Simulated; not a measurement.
An ordered 8-atom cell of Al3InAs4 on the zincblende lattice (P-43m), relaxed with r2SCAN. The symmetry is P-43m (No. 215, cubic); conventional cell a = 5.780 Å, 24.14 Å³ an atom. Al has 4 As at 2.47 Å; As has 3 Al at 2.47 Å and 1 In at 2.61 Å; In has 4 As at 2.61 Å.

3 runs of a plane-wave code on this cell differ in the functional (and in the settings that go with it). Levels are in eV from each run's valence top; v1 is the last filled band, c1 the first empty one.

Run A, mean stress +1.9 GPa (compression positive):
```tsv
point	v5	v3	v1	c1	c2	c3
Γ	-2.10	0.00	0.00	1.36	1.61	1.61
X	-2.79	-1.47	-1.10	2.40	2.65	3.36
M	-2.73	-0.89	-0.71	3.03	3.03	3.19
```

Run B, mean stress +0.1 GPa (compression positive):
```tsv
point	v5	v3	v1	c1	c2	c3
Γ	-2.31	0.00	0.00	2.18	2.19	2.19
X	-3.04	-1.62	-1.21	3.09	3.32	4.14
M	-2.97	-0.99	-0.78	3.80	3.80	4.01
```

Run C, mean stress 0.0 GPa (compression positive):
```tsv
point	v5	v3	v1	c1	c2	c3
Γ	-2.18	0.00	0.00	1.88	1.92	1.92
X	-2.87	-1.53	-1.14	2.76	3.02	3.80
M	-2.80	-0.93	-0.74	3.46	3.46	3.59
```

Question: Match the runs to PBE, r2SCAN, HSE06.

Answer: A is PBE, B is HSE06, C is r2SCAN. In order of the gap: PBE 1.36, r2SCAN 1.88, HSE06 2.18 eV.

Simulation only: spin-unpolarised, and no claim that this is the phase found in nature.

Spin-orbit coupling is left out, which matters wherever the heavy atoms make up the band edges.

The program warns that its thresholds are loose for a hybrid's stress.

The meshes of the hybrids are coarse, so their gaps aren't converged to the digits shown.

Wall-clock times with 8 atoms in the input: r2SCAN single point, 6.4 s; PBE band structure, 7.9 s; PBE relaxation, 8.8 s; r2SCAN relaxation, 20 s; HSE06 single point, 2.6 min. They ran on 4 threads of Intel Xeon Platinum 8259CL (Skylake/Cascade Lake). The times give a sense of scale, and aren't a controlled comparison. The hosts were shared with other jobs. The program was a development build.
